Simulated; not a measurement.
# VO2 (P4_2/mnm): which magnetic order lies lowest

One table from this session's results is given with a row withheld; the runs are named, their logs left out.

The COD entry's cell or inner coordinates are ideal or old and differ from later refinements, so a difference from it is no clean test against experiment.

Method: DFT r²SCAN, scalar-relativistic, plane waves, PAW.

### The structure to begin with

Symmetry: P4_2/mnm, No. 136, tetragonal system. The conventional cell has a = 4.541 Å, b = 4.541 Å, c = 2.830 Å, α = 90.00°, β = 90.00°, γ = 90.00°. V (site symmetry mmm) has 6 O at 1.91 to 1.93 Å as nearest neighbours. O (site symmetry m2m) is surrounded by 3 V at 1.91 to 1.93 Å.

Coordinates:

```cif
data_structure
_symmetry_space_group_name_H-M 'P 1'
_symmetry_Int_Tables_number 1
_cell_length_a 4.5409
_cell_length_b 4.5409
_cell_length_c 2.8301
_cell_angle_alpha 90.000
_cell_angle_beta 90.000
_cell_angle_gamma 90.000
_cell_volume 58.36
loop_
_atom_site_label
_atom_site_type_symbol
_atom_site_fract_x
_atom_site_fract_y
_atom_site_fract_z
_atom_site_occupancy
V1 V 0.00000 0.00000 0.00000 1
V2 V 0.50000 0.50000 0.50000 1
O1 O 0.30045 0.30045 0.00000 1
O2 O 0.19955 0.80045 0.50000 1
O3 O 0.69955 0.69955 0.00000 1
O4 O 0.80045 0.19955 0.50000 1
```

This cell comes from an earlier session at r²SCAN: 9.726 Å³/atom at -0.02 GPa, on a 6×6×10 mesh.

Set-up of the first run:

Contents of input.yaml:

```yaml
crystal:
  lattice:
    - [4.5408718917, 0.0, 0.0]
    - [0.0, 4.5408718917, 0.0]
    - [0.0, 0.0, 2.8301247082]
  atoms:
    - { symbol: V, position: [0.0, 0.0, 0.0], spin: 1.0 }
    - { symbol: V, position: [0.5, 0.5, 0.5], spin: -1.0 }
    - { symbol: O, position: [0.3004530105, 0.3004530105, 0.0] }
    - { symbol: O, position: [0.1995469895, 0.8004530105, 0.5] }
    - { symbol: O, position: [0.6995469895, 0.6995469895, 0.0] }
    - { symbol: O, position: [0.8004530105, 0.1995469895, 0.5] }
basis:
  ecutwfc: 500
  ecutrho_ratio: 4
kpoints:
  mp_grid: { grid: [6, 6, 10] }
hamiltonian:
  xc: r2scan
scf:
  occupations: { method: gaussian, width: 0.05 }
  lower_state_search: "off"
output:
  forces: true
  stress: true
  eigenvalues: true
  populations: true
magnetization:
  spin_polarized: true
```

The run is started by

```sh
> dft run input.yaml --threads 4 --pin off --max-ram 10240MiB --backend cpu --events-out ev --progress --plain --runs-dir out
```

Among the steps run: Antiferromagnetic, in the cell as typed; Ferromagnetic, larger cell; Antiferromagnetic, propagation vector (0, 0, 1/2); No spin polarisation.

One of the session's tables, all rows but one given; the rest of the session is left out.

```
                                            order  above the lowest (meV/atom)  largest moment (μB)
                                    ferromagnetic                          0.0                 0.89
          antiferromagnetic, in the cell as typed                         46.3                 0.64
antiferromagnetic, propagation vector (0, 0, 1/2)                            ?                    ?
                             no spin polarisation                         78.6                 0.00
```

**Question.** Estimate the row for antiferromagnetic, propagation vector (0, 0, 1/2).

As computed: above the lowest (meV/atom): 40.9; largest moment (μB): 0.72. In the column «above the lowest (meV/atom)» it lies between ferromagnetic (0.0) and antiferromagnetic, in the cell as typed (46.3).

The first row is the run of the earlier session that started with parallel moments (-1352.3016 eV/atom). A larger cell is measured against the parallel state in that same cell where that was run, so that mesh errors cancel.

Limits of these values: Only these orders were tried, at zero temperature; the one found in experiment may not be among them. Warnings in the runs' records: stability check not made.

Wall times, where recorded: r2SCAN fixed-volume relaxation (6 atoms), 92 s; r2SCAN single point (4 runs, 6 to 12 atoms), 8.2 s to 4.9 min each. They ran on 4 threads of Intel Xeon at 2.5 GHz (Skylake/Cascade Lake). Each time covers all that its run computed. The hosts were shared, so the times are rough. The program was a development build.
